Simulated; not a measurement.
Input

```yaml
crystal:
  lattice:
    - [4.6049290045, 0.0, 0.0]
    - [-2.3024645023, 3.9879855005, 0.0]
    - [0.0, 0.0, 2.7336891822]
  atoms:
    - { symbol: Pd, position: [0.0, 1.0, 1.0] }
    - { symbol: Pd, position: [0.3333333333, 0.6666666667, 0.5] }
    - { symbol: Pd, position: [0.6666666667, 0.3333333333, 0.5] }
hamiltonian:
  xc: blyp
  pseudopotentials:
    kind: paw
    paw:
      Pd: "pseudopotentials/Pd.paw"
basis:
  ecutwfc: 420
  fft_grid_basis: typed
kpoints:
  mp_grid: { grid: [9, 9, 13], shift: [0, 0, 0] }
magnetization:
  spin_polarized: false
scf:
  occupations: { method: fermi_dirac, width: 0.1 }
  lower_state_search: "off"
output:
  stress: true
```

Output

```
Engine: dft, aarch64-unknown-linux-gnu
Pseudopotentials: kind: paw
Pseudopotential: Pd, paw, valence charge 18, recommended cutoff 420 eV (normal) 
Functional definition: BLYP
  parameter beta = 0.0042
  parameter a = 0.04918
  parameter b = 0.132
  parameter c = 0.2533
  parameter d = 0.349
  exchange = b88_x(beta = beta)
  correlation = lyp_c(a = a, b = b, c = c, d = d)
Crystal: 3 atoms, lattice volume = 50.203 Å³
Basis set: ecut = 420 eV, 963 PW (Γ), exchange–correlation on 64×64×40 points (8 copies of the dense FFT grid, shifted against one another)
Bands: 31, of which v1, the nominal top of the filled ones, is band 27 counted from 1 (26 counted from 0)
Symmetry: 24 space group operations
Space group: P6/mmm (ITA 191), of the structure as read, at distance tolerance 3.7e-5 Å
k-points: 84 of 1053
Non-local potential: Pd, projectors of the file, l = 0: 2, l = 1: 2, l = 2: 2, l = 3: 1
PAW form: soft (Blöchl's): semilocal exchange-correlation on the pseudo side does not see the compensation charge
PAW frozen core: Pd, regenerated for the run's functional, and the local potential with it (the file was generated under x = pbe(κ = 0.804, μ = 0.2195149727645171), c = pbe(β = 0.06672455060314922))
PAW one-centre angular grid: Pd, 590 points (default); XC on 64 Gauss nodes
Initial density: superposition of atomic densities (neutral atoms: chi_scale 0, normalization atom), corrected by the library's trained network
Initial wavefunctions: pseudopotential atomic-orbital guess
Functional: x = b88, c = lyp
SCF iter   1: F=—  HF=-20962.643048 eV  |F-HF|=—  |Δ(HF+E_count)|=         —  Δρ=1.39e-2  dr2=1.16e-1  ethr=1.77e-3  ⟨swp⟩=5.1  Hψ=9683  notcnv=0
SCF iter   2: F=—  HF=-20962.627015 eV  |F-HF|=—  |Δ(HF+E_count)|=   1.60e-2  Δρ=6.17e-3  dr2=2.40e-2  ethr=2.15e-4  ⟨swp⟩=1.0  Hψ=3276  notcnv=0
SCF iter   3: F=—  HF=-20962.624443 eV  |F-HF|=—  |Δ(HF+E_count)|=   2.57e-3  Δρ=1.70e-3  dr2=1.57e-3  ethr=4.45e-5  ⟨swp⟩=2.2  Hψ=3595  notcnv=0
SCF iter   4: F=—  HF=-20962.624567 eV  |F-HF|=—  |Δ(HF+E_count)|=   1.24e-4  Δρ=3.19e-4  dr2=4.25e-5  ethr=2.90e-6  ⟨swp⟩=2.3  Hψ=3605  notcnv=0
SCF iter   5: F=—  HF=-20962.624609 eV  |F-HF|=—  |Δ(HF+E_count)|=   4.25e-5  Δρ=8.69e-5  dr2=3.69e-6  ethr=7.87e-8  ⟨swp⟩=2.0  Hψ=3593  notcnv=0
SCF iter   6: F=—  HF=-20962.624611 eV  |F-HF|=—  |Δ(HF+E_count)|=   1.61e-6  Δρ=2.75e-5  dr2=4.31e-7  ethr=6.84e-9  ⟨swp⟩=2.0  Hψ=3630  notcnv=0
SCF iter   7: F=-20962.624611 eV  HF=-20962.624611 eV  |F-HF|=3.54e-9  |Δ(HF+E_count)|=   1.34e-7  Δρ=7.78e-6  dr2=2.78e-8  ethr=1.85e-10  ⟨swp⟩=4.0  Hψ=8809  notcnv=0
SCF 1 converged in 7 iterations: F = -20962.624611 eV  dr2 = 2.78e-8
SCF converged after 7 iterations
Free energy (F): -20962.624611 eV
Harris-Foulkes:  -20962.624611 eV  (|F-HF|=3.54e-9)
Internal energy: -20962.431970 eV  (E = F + TS)
E sigma→0 (E₀):  -20962.528291 eV
Entropy (-TS):   -0.192641 eV (-64.214 meV/atom)
Fermi energy:    17.163090 eV
--- Per-component energies (eV) ---
  E_band       = -529.374233
  E_kinetic    = 1539.662235
  E_local      = -5806.190163  (includes V_loc(G=0)·N_el)
  E_nonlocal   = 648.720153
  E_hartree    = 2345.861491
  E_xc         = -495.828108
  E_vxc        = -620.746364  (∫ρ·V_xc dr)
  E_paw        = -11304.575985  (= ΣΔE_a)
  E_vpaw       = -982.551457  (= ΣTr[D̂ρ^β])
  E_aug_tail   = 0.000599  (compensation charges beyond the density's cutoff)
  E_ewald      = -7890.342676
  E_core_change = 0.260483  (= ΣΔE_core)
  E_smearing   = -0.192641  (= −TS)
  E_closure    = -0.000000  (closes the sum)
  Σ components = -20962.624611   (vs F -20962.624611, Δ=0.00e0)
--- Stress (GPa, compression-positive) ---
        0.078204       0.000000      -0.000000
        0.000000       0.078204      -0.000000
       -0.000000      -0.000000       0.171290
  P = ⅓ Tr σ = 0.1092 GPa (1.092 kbar)
```

Timing: the BLYP equation of state behind this (3 atoms in its input) took 3.2 s of wall time on 2 threads (processor not recorded). The program was a development build.
